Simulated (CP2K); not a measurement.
NbW: equation of state with LDA

Crystal: NbW.

```xyz
2
Lattice="3.7892 0.0000 0.0000 1.8946 3.2815 0.0000 1.8946 1.0938 3.0938" Properties=species:S:1:pos:R:3 pbc="T T T"
Nb    0.0000    0.0000    0.0000
W     3.7892    2.1877    1.5469
```

The cell was built by a generator and needn't be a form met in nature.

```json
{
  "Program": "CP2K 2026.2",
  "Task": "equation of state",
  "Functional": "LDA",
  "Potentials or basis": "GTH_POTENTIALS Nb GTH-PADE-q13, W GTH-PADE-q14; TZVP-MOLOPT-PBE-GTH basis",
  "Density cutoff": "6123 eV",
  "k mesh": "9 × 9 × 9",
  "Occupations": "fermi-dirac, width 0.01 eV",
  "Spin": "no spin polarisation",
  "SCF solver": "diagonalisation with k points",
  "Quickstep method": "GPW",
  "EPS_DEFAULT": "1.0E-9",
  "EPS_SCF": "1.0E-6",
  "MAX_SCF": "100",
  "SCF_GUESS": "ATOMIC",
  "k points reduced by the point group": "yes",
  "Mesh centred on Gamma": "yes",
  "CHOLESKY": "OFF",
  "EPS_EIGVAL": "1.0E-7",
  "MIXING METHOD": "BROYDEN_MIXING",
  "MIXING ALPHA": "0.4",
  "NBUFFER": "8",
  "NGRIDS": "5",
  "Basis sets": "Nb TZVP-MOLOPT-PBE-GTH-q13, W TZVP-MOLOPT-PBE-GTH-q14",
  "Potentials": "Nb GTH-PADE-q13 of GTH_POTENTIALS, W GTH-PADE-q14 of GTH_POTENTIALS",
  "ADDED_MOS": "[16]",
  "REL_CUTOFF (Ry)": "60 Ry",
  "MIXING BETA (1/bohr)": "1.5 1/bohr",
  "CUTOFF of the grids": "450 Ry"
}
```

- Equilibrium volume: 16.52 Å³/atom (rough: see the caveat)
- Bulk modulus: 138 GPa (rough)

Energy against volume, from the lowest point:
| volume (Å³/atom) | energy (meV/atom) |
| --- | --- |
| 18.081 | 0.00 |
| 18.465 | 31.05 |
| 18.850 | 67.95 |
| 19.235 | 110.43 |
| 19.619 | 157.79 |
| 20.004 | 209.82 |
| 20.389 | 266.62 |

All runs of the series together: 24 min on 1 thread of Arm Neoverse N1 (shared host).

Caveat: the fit is doubtful: noisy points or a state that changes with volume; the minimum lies near or beyond the end of the volumes run; the basis of atomic orbitals isn't converged, which shifts pressures, moduli and gaps. The run has no spin-orbit coupling, so splittings on W are missing.
